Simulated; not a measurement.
# (110) slab of zincblende InSb, 20.7 Å thick as cut, bare faces

PAW, plane waves, no spin–orbit coupling unless named; atoms relaxed with PBEsol, the curve by HSE06. The curve holds the local part of the PAW potentials, so its shape inside matter depends on the files.

```xyz
20
Lattice="3.2600 -3.2600 0.0000 0.0000 0.0000 6.5201 -23.8626 -23.8626 0.0000" Properties=species:S:1:pos:R:3 pbc="T T T"
In  -14.4578  -20.9777    0.1044
In   -7.8738  -14.3929    0.0516
In   -5.0017   -5.0022    6.0907
In  -11.1387  -17.6580    0.0606
In   -4.6284  -11.1475    0.0540
In  -14.3428  -17.6017    3.3135
In   -7.8326  -11.0911    3.3208
In  -17.2288  -20.4876    2.8299
In  -11.0976  -14.3563    3.3115
In   -4.5139   -7.7716    3.3649
Sb  -12.7766  -19.2955    1.6752
Sb   -6.2482  -12.7668    1.6920
Sb  -16.2104  -22.7293    1.4812
Sb   -9.5013  -16.0200    1.6839
Sb   -3.0060   -9.5240    1.7234
Sb  -12.7232  -15.9824    4.9518
Sb   -6.1947   -9.4538    4.9357
Sb  -15.9653  -19.2251    4.9828
Sb   -9.4702  -12.7292    4.9440
Sb   -2.7604   -6.0204    4.7416
```

Planar mean of the electrostatic potential energy along the normal, from the vacuum level:

```csv
z (Å),v (eV)
0.00,0.00
0.28,0.00
0.70,0.00
0.98,0.00
1.41,0.00
1.69,0.00
1.97,0.00
2.39,0.00
2.67,0.00
3.09,-0.01
3.37,-0.01
3.66,-0.03
4.08,-0.08
4.36,-0.18
4.64,-0.38
5.06,-1.14
5.34,-2.37
5.77,-4.56
6.05,-5.71
6.33,-7.03
6.75,-8.26
7.03,-7.72
7.45,-6.29
7.73,-5.89
8.01,-6.90
8.44,-9.42
8.72,-9.95
9.14,-8.68
9.42,-6.58
9.70,-4.44
10.12,-4.06
10.41,-6.06
10.69,-8.26
11.11,-9.68
11.39,-9.17
11.81,-6.25
12.09,-4.11
12.37,-3.88
12.80,-6.98
13.08,-8.93
13.50,-9.65
13.78,-8.68
14.06,-6.62
14.48,-3.81
14.76,-4.24
15.19,-7.55
15.47,-9.22
15.75,-9.71
16.17,-8.26
16.45,-5.98
16.87,-3.70
17.15,-4.83
17.44,-7.23
17.86,-9.54
18.14,-9.60
18.42,-8.51
18.84,-5.17
19.12,-3.75
19.55,-5.45
19.83,-7.78
20.11,-9.33
20.53,-9.46
20.81,-8.06
21.23,-4.59
21.51,-3.71
21.79,-5.06
22.22,-8.48
22.50,-9.58
22.92,-9.02
23.20,-7.21
23.48,-4.89
23.90,-3.83
24.19,-5.44
24.47,-7.74
24.89,-9.82
25.17,-9.82
25.59,-7.82
25.87,-6.19
26.15,-5.99
26.58,-7.22
26.86,-8.13
27.28,-7.65
27.56,-6.32
27.84,-5.14
28.26,-3.13
28.54,-1.66
28.97,-0.54
29.25,-0.26
29.53,-0.12
29.95,-0.04
30.23,-0.02
30.51,-0.01
30.93,0.00
31.22,0.00
31.64,0.00
31.92,0.00
32.20,0.00
32.62,0.00
32.90,0.00
33.32,0.00
33.61,0.00
```

Question: How far below the vacuum level do the top filled and the lowest empty level lie, by each functional?

Answer: PBEsol: 4.50 and 4.25 eV (gap 0.25 eV, a 6×4×1 mesh); HSE06: 4.82 and 3.98 eV (gap 0.85 eV, a 4×3×1 mesh). Either level can be a surface state and not a band edge of the crystal.

The relaxed slab shows the buckling typical of (110) III–V surfaces, with Sb displaced outward and In inward on both faces. Surface In moves towards planar sp² bonding and leaves an empty dangling orbital, while Sb becomes more pyramidal and holds a lone pair. This charge transfer from cation to anion lets the bare surface remain semiconducting without a metallic dangling-bond band. The buckling also spreads the outermost atomic plane along the normal, which probably contributes to its shallower potential wells.

HSE06 lowers the filled level and raises the empty one, widening the gap from 0.25 to 0.85 eV, probably mainly through its nonlocal exchange. The latter gap is far wider than that of bulk InSb. Confinement of the very light conduction electrons is one likely cause, the missing spin–orbit coupling another, since it would raise the Sb p-derived valence top. The slab gap is therefore no estimate of the crystal's, and a thickness series would be needed to isolate confinement.

Wall-clock times: PBEsol single point (2 atoms), 1 s on 7 threads; PBEsol relaxation (20 atoms), 18 s on one NVIDIA GB300 GPU, with 8 threads; HSE06 single point (2 runs, 2 to 20 atoms), 56 s to 2 min each on 7 to 8 threads, plus one NVIDIA GB300 GPU for one of the runs. They ran on 7 to 8 threads of Arm Neoverse V2 (where recorded), plus one NVIDIA GB300 GPU for 2 of the runs. This isn't a like-for-like benchmark. Some hosts were shared with other jobs. The program was a development build.
